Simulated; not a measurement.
The calculation used DFT PBE, scalar-relativistic, plane waves, PAW. Settings: cutoff 420 eV, Γ-centred meshes spaced at most about 0.3 Å⁻¹, and about 0.25 Å⁻¹ or finer for metals (2π included), Gaussian smearing. No spin polarisation.

Each guess is relaxed in cell and atoms at zero pressure, on a coarse mesh first where it starts far from rest and then on a converged one. The steps can't lower the symmetry of the start, but it can rise. Energies are static (0 K, no zero-point motion).

Two unrelaxed guesses for Pd₃PtSe₈:

A.

```yaml
crystal:
  lattice:
    - [3.75296, 0.00000, 0.00000]
    - [-1.87648, 3.25016, 0.00000]
    - [0.00000, 0.00000, 23.50356]
  atoms:
    - { symbol: Pd, position: [0.00000, 0.00000, 0.75000] }
    - { symbol: Pd, position: [0.00000, 0.00000, 0.25000] }
    - { symbol: Pd, position: [0.00000, 0.00000, 0.50000] }
    - { symbol: Pt, position: [0.00000, 0.00000, 0.00000] }
    - { symbol: Se, position: [0.66667, 0.33333, 0.94365] }
    - { symbol: Se, position: [0.66667, 0.33333, 0.19365] }
    - { symbol: Se, position: [0.66667, 0.33333, 0.44365] }
    - { symbol: Se, position: [0.66667, 0.33333, 0.69365] }
    - { symbol: Se, position: [0.33333, 0.66667, 0.80635] }
    - { symbol: Se, position: [0.33333, 0.66667, 0.05635] }
    - { symbol: Se, position: [0.33333, 0.66667, 0.30635] }
    - { symbol: Se, position: [0.33333, 0.66667, 0.55635] }
```

B.

```yaml
crystal:
  lattice:
    - [5.94032, 0.00000, 0.00000]
    - [0.00000, 6.06665, 0.00000]
    - [0.00000, 0.00000, 7.95523]
  atoms:
    - { symbol: Pd, position: [0.00000, 0.00000, 0.00000] }
    - { symbol: Pd, position: [0.50000, 0.00000, 0.50000] }
    - { symbol: Pd, position: [0.50000, 0.50000, 0.00000] }
    - { symbol: Pt, position: [0.00000, 0.50000, 0.50000] }
    - { symbol: Se, position: [0.11125, 0.11799, 0.40573] }
    - { symbol: Se, position: [0.38875, 0.88201, 0.90573] }
    - { symbol: Se, position: [0.61125, 0.38201, 0.59427] }
    - { symbol: Se, position: [0.88875, 0.61799, 0.09427] }
    - { symbol: Se, position: [0.88875, 0.88201, 0.59427] }
    - { symbol: Se, position: [0.61125, 0.11799, 0.09427] }
    - { symbol: Se, position: [0.38875, 0.61799, 0.40573] }
    - { symbol: Se, position: [0.11125, 0.38201, 0.90573] }
```

Question: Which guess leads to the lower structure, and by how much?

Answer: A ends lower, by 13 meV/atom. A: P-3m1 at 23.9 Å³/atom → P-3m1 at 20.9 Å³/atom; B: P-1 at 23.9 Å³/atom → P-1 at 25.5 Å³/atom. Counting Se atoms around Pd and Pt (those within 1.25 times the shortest such distance or 1.15 times the sum of covalent radii, 1.27 where that leaves under three), the end of A has Pd 6, Pt 6 and the end of B has Pd 4, Pt 4. The end of B holds Se–Se pairs (shortest 2.42 Å); in the end of A the shortest Se–Se distance is 3.22 Å. End of A. Conventional cell: a = 3.798 Å, c = 20.094 Å. Pd on a site of symmetry 3m is surrounded by 6 Se at 2.54–2.55 Å; Pt is surrounded by 6 Se at 2.54 Å; Se on its first site has 3 Pt at 2.54 Å; 4 more sites not described. End of B. Conventional cell: a = 5.765 Å, b = 5.924 Å, c = 8.959 Å, α = 90.4°, β = 90.4°, γ = 90.0°. Pd on its first site is surrounded by 4 Se at 2.46 Å; around Pt lie 4 Se at 2.45 Å; around Se on its first site lie 1 Se at 2.43 Å, 1 Pt at 2.45 Å and 1 Pd at 2.47 Å; 5 more sites not described.

Cells without such a test can be saddle points. Shaken at random and relaxed again, the end of A came back. Neither end is the lowest form computed: that has space group P-3m1 (No. 164) and lies 1 meV/atom below the better end. The k mesh leaves some 4 meV/atom of noise in the energy of each metallic cell. Weakly bound directions are ill-defined at this level, which has no dispersion term (P-3m1, P-1), and this can change margins and order among such cells. These runs have no spin–orbit coupling, which can matter for Pt. Some types were kept out of the candidates beforehand, so the set may lack a known form.
